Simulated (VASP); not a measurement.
# InGa3N4 (Pm) in VASP: further runs, part 2 of 2

VASP 6.6.1. Earlier steps stand in the parts before.

## (3) Dielectric tensor, PBEsol

Contents of INCAR:

```
SYSTEM = InGa3N4
  PREC = Accurate
  ENCUT = 600
  EDIFF = 1E-8
  ISMEAR = 0
  SIGMA = 0.03
  LREAL = .FALSE.
  LASPH = .TRUE.
  NELM = 80
  ALGO = Normal
  ISIF = 2
  LWAVE = .FALSE.
  LCHARG = .FALSE.
  GGA = PS
  LEPSILON = .TRUE.
  KPAR = 4
```

Contents of KPOINTS:

```
Automatic mesh
0
Monkhorst
  12 8 6
  0 0 0
```

Contents of POSCAR:

```
InGa3N4                                 
1.0
   -3.2591775777      0.0000000000      0.0000000000
    0.0000000000      0.0055933562     -5.3189709265
    0.0000000000     -5.6834799924      0.0059927614
  In              Ga              N             
     1     3     4
Direct
     0.5000000000000000    0.9998981595512206    0.1645297431168751
     0.0000000000000000    0.0030192761013009    0.6664898542801611
     0.0000000000000000    0.4987754612957705    0.3396524016567249
     0.5000000000000000    0.5007689297774981    0.8273812493729911
     0.5000000000000000    0.5957030425803179    0.1647779560448775
     0.0000000000000000    0.6310160641178717    0.6678982367679673
     0.0000000000000000    0.1381431833663696    0.3567021700913039
     0.5000000000000000    0.1326758832096435    0.8125683886690924
```

Potentials or basis: VASP PAW PBE potentials, release 64 (In_d, Ga_d, N).

Command:

```
cat potpaw_PBE.64/In_d/POTCAR potpaw_PBE.64/Ga_d/POTCAR potpaw_PBE.64/N/POTCAR > POTCAR
mpirun -np 4 vasp_std > vasp.out
```

OUTCAR:

```text
SYSTEM = InGa3N4
   PREC = Accurate
   ENCUT = 600
   EDIFF = 1E-8
   ISMEAR = 0
   LREAL = .FALSE.
   LASPH = .TRUE.
   NELM = 80
   ISIF = 2
   GGA = PS
   LEPSILON = .TRUE.

 ion  position               nearest neighbor table
   1  0.500  1.000  0.165-   7 2.09   7 2.09   8 2.12   5 2.15   2 3.27   2 3.27   3 3.27   3 3.27
                             4 3.27   3 3.28   3 3.28   4 3.28   2 3.29   2 3.29
   2  0.000  0.003  0.666-   7 1.90   8 1.95   8 1.95   6 1.98   1 3.27   1 3.27   1 3.29   1 3.29

   3  0.000  0.499  0.340-   7 1.92   5 1.98   5 1.98   6 1.99   1 3.27   1 3.27   1 3.28   1 3.28

   4  0.500  0.501  0.827-   8 1.96   5 1.98   6 1.99   6 1.99   1 3.27   1 3.28
   5  0.500  0.596  0.165-   3 1.98   3 1.98   4 1.98   1 2.15
   6  0.000  0.631  0.668-   2 1.98   4 1.99   4 1.99   3 1.99
   7  0.000  0.138  0.357-   2 1.90   3 1.92   1 2.09   1 2.09
   8  0.500  0.133  0.813-   2 1.95   2 1.95   4 1.96   1 2.12

  LATTYP: Found a simple monoclinic cell.
 ALAT       =     5.3189738674
 B/A-ratio  =     0.6127455519
 C/A-ratio  =     1.0685300010
 COS(beta)  =    -0.0021060014

  Lattice vectors:

 A1 = (   0.0000000000,   0.0055933562,  -5.3189709265)
 A2 = (   3.2591775777,   0.0000000000,   0.0000000000)
 A3 = (   0.0000000000,  -5.6834799924,   0.0059927614)

Analysis of symmetry for initial positions (statically):
=====================================================================
 Subroutine PRICEL returns:
 Original cell was already a primitive cell.

 Routine SETGRP: Setting up the symmetry group for a
 simple monoclinic supercell.

 Subroutine GETGRP returns: Found  2 space group operations
 (whereof  2 operations were pure point group operations)
 out of a pool of  4 trial point group operations.

The static configuration has the point symmetry C_1h.

Analysis of symmetry for dynamics (positions and initial velocities):
=====================================================================
 Subroutine PRICEL returns:
 Original cell was already a primitive cell.

 Routine SETGRP: Setting up the symmetry group for a
 simple monoclinic supercell.

 Subroutine GETGRP returns: Found  2 space group operations
 (whereof  2 operations were pure point group operations)
 out of a pool of  4 trial point group operations.

The dynamic configuration has the point symmetry C_1h.

 Subroutine INISYM returns: Found  2 space group operations
 (whereof  2 operations are pure point group operations),
 and found     1 'primitive' translations

----------------------------------------------------------------------------------------

                                     Primitive cell

  volume of cell :      98.5257

  direct lattice vectors                    reciprocal lattice vectors
    -3.259177578  0.000000000  0.000000000    -0.306825871  0.000000000  0.000000000
     0.000000000  0.005593356 -5.318970926     0.000000000 -0.000198237 -0.188006500
     0.000000000 -5.683479992  0.005992761     0.000000000 -0.175948734 -0.000185025

  length of vectors
     3.259177578  5.318973867  5.683483152     0.306825871  0.188006605  0.175948831

  position of ions in fractional coordinates (direct lattice)
     0.500000000  0.999898160  0.164529743
     0.000000000  0.003019276  0.666489854
[... 1263 lines left out ...]
 -----------------------------------------------------------------------------------
     -1.62959     -0.92951     -5.31744         0.000000      0.000694      0.001358
      0.00000     -3.78796     -0.01207         0.000000      0.000637      0.000774
      0.00000     -1.92762     -2.65094         0.000000     -0.001442     -0.001078
     -1.62959     -4.69960     -2.65862         0.000000      0.000283     -0.000975
     -1.62959     -0.93318     -3.16754         0.000000     -0.001411      0.000339
      0.00000     -3.79246     -3.35235         0.000000      0.000987      0.000826
      0.00000     -2.02654     -0.73264         0.000000      0.000785      0.000324
     -1.62959     -4.61747     -0.70083         0.000000     -0.000534     -0.001567
 -----------------------------------------------------------------------------------
    total drift:                               -0.000000     -0.000334      0.000739

  FREE ENERGIE OF THE ION-ELECTRON SYSTEM (eV)
  ---------------------------------------------------
  free  energy   TOTEN  =       -50.6493242124 eV

  energy  without entropy=      -50.6493242124  energy(sigma->0) =      -50.64932421

 HEAD OF MICROSCOPIC STATIC DIELECTRIC TENSOR (INDEPENDENT PARTICLE, excluding Hartree and local field effects)
 ------------------------------------------------------
           6.676392     0.000000     0.000000
           0.000000     6.725314    -0.001792
           0.000000    -0.001571     6.863120
 ------------------------------------------------------

 Free energy of the ion-electron system (eV)
  ---------------------------------------------------
  ---------------------------------------------------
  free energy    TOTEN  =        -1.58747560 eV

  energy without entropy =       -1.58747560

------------------------ aborting loop because EDIFF is reached ----------------------------------------

--------------------------------------- Ionic step        2  -------------------------------------------

------------------------ aborting loop because EDIFF is reached ----------------------------------------

--------------------------------------- Ionic step        3  -------------------------------------------

 Free energy of the ion-electron system (eV)
  ---------------------------------------------------
  ---------------------------------------------------
  free energy    TOTEN  =        -1.63525941 eV

  energy without entropy =       -1.63525941

------------------------ aborting loop because EDIFF is reached ----------------------------------------

 PIEZOELECTRIC TENSOR FIELD DIRECTION 3  (e Angst)
 -----------------------------------------------------------------------------
     3.05115  0.00000  0.00000           (  0.22988  0.00000  0.00000)
     0.00000  3.07962  0.05152           (  0.00000  0.23044  0.00681)
     0.00000  0.05153 -6.02326           (  0.00000  0.00681 -0.45458)

 PIEZOELECTRIC TENSOR FIELD DIRECTION 3  (C/m^2)
 -----------------------------------------------------------------------------
     0.49616  0.00000  0.00000
     0.00000  0.50079  0.00838
     0.00000  0.00838 -0.97947

 MACROSCOPIC STATIC DIELECTRIC TENSOR (including local field effects in DFT)
 ------------------------------------------------------
           6.468987     0.000000     0.000000
           0.000000     6.496621    -0.003497
           0.000000    -0.003311     6.650484
 ------------------------------------------------------

 PIEZOELECTRIC TENSOR (including local field effects)  for field in x, y, z        (e  Angst)
          XX          YY          ZZ          XY          YZ          ZX
  --------------------------------------------------------------------------------
  x     0.00000     0.00000     0.00000    -0.30912     0.00000     3.29621
  y    -0.22440     0.40456     0.04520     0.00000     3.28447     0.00000
  z     3.05115     3.07962    -6.02326     0.00000     0.05153     0.00000

 PIEZOELECTRIC TENSOR (including local field effects)  for field in x, y, z        (C/m^2)
          XX          YY          ZZ          XY          YZ          ZX
  --------------------------------------------------------------------------------
  x     0.00000     0.00000     0.00000    -0.05027     0.00000     0.53601
  y    -0.03649     0.06579     0.00735     0.00000     0.53410     0.00000
  z     0.49616     0.50079    -0.97947     0.00000     0.00838     0.00000

 BORN EFFECTIVE CHARGES (including local field effects) (in |e|, cummulative output)
 ---------------------------------------------------------------------------------
 ion    1
    1     2.68594     0.00000     0.00000
    2     0.00000     2.70277     0.01101
    3     0.00000     0.04330     2.95042
 ion    2
    1     2.69053     0.00000     0.00000
    2     0.00000     2.62855    -0.03173
    3     0.00000    -0.06484     2.70704
 ion    3
    1     2.67600     0.00000     0.00000
    2     0.00000     2.63949     0.08237
    3     0.00000    -0.19045     2.79449
 ion    4
    1     2.61154     0.00000     0.00000
    2     0.00000     2.69097    -0.09385
    3     0.00000     0.17810     2.78935
 ion    5
    1    -2.72829     0.00000     0.00000
    2     0.00000    -2.75216    -0.00462
    3     0.00000     0.05144    -2.61503
 ion    6
    1    -2.64443     0.00000     0.00000
    2     0.00000    -2.65782    -0.00117
    3     0.00000    -0.04884    -2.81530
 ion    7
    1    -2.54423     0.00000     0.00000
    2     0.00000    -2.72244     0.12126
    3     0.00000     0.09193    -2.93037
 ion    8
    1    -2.74707     0.00000     0.00000
    2     0.00000    -2.52936    -0.08327
    3     0.00000    -0.06065    -2.88060
```

Wall time 48 min (4 MPI ranks of Intel Xeon Platinum 8488C (Sapphire Rapids), shared host); peak memory 2.9 GiB.

Results:

```yaml
Electronic_dielectric_tensor_diagonal: 6.47, 6.50, 6.65
Born_charges_mean_of_the_diagonal: In +2.78; Ga +2.68, +2.70; N -2.70, -2.71, -2.73, -2.72 e
```

Levels at points of the mesh, in eV from the valence-band top:
```tsv
k point	band 34	band 35	band 36	band 37	band 38	band 39
(0.04, 0.06, 0.08)	-0.53	-0.17	0.00	1.50	3.73	4.63
```

Electronic dielectric tensor:
```
6.47 0.00 0.00
0.00 6.50 0.00
0.00 0.00 6.65
```

Born effective charge tensors (e):
atom 1, In
```
2.69 0.00 0.00
0.00 2.70 0.01
0.00 0.04 2.95
```
atom 2, Ga
```
 2.69  0.00  0.00
 0.00  2.63 -0.03
 0.00 -0.06  2.71
```
atom 3, Ga
```
 2.68  0.00  0.00
 0.00  2.64  0.08
 0.00 -0.19  2.79
```
atom 4, Ga
```
 2.61  0.00  0.00
 0.00  2.69 -0.09
 0.00  0.18  2.79
```
atom 5, N
```
-2.73  0.00  0.00
 0.00 -2.75  0.00
 0.00  0.05 -2.62
```
atom 6, N
```
-2.64  0.00  0.00
 0.00 -2.66  0.00
 0.00 -0.05 -2.82
```
atom 7, N
```
-2.54  0.00  0.00
 0.00 -2.72  0.12
 0.00  0.09 -2.93
```
atom 8, N
```
-2.75  0.00  0.00
 0.00 -2.53 -0.08
 0.00 -0.06 -2.88
```
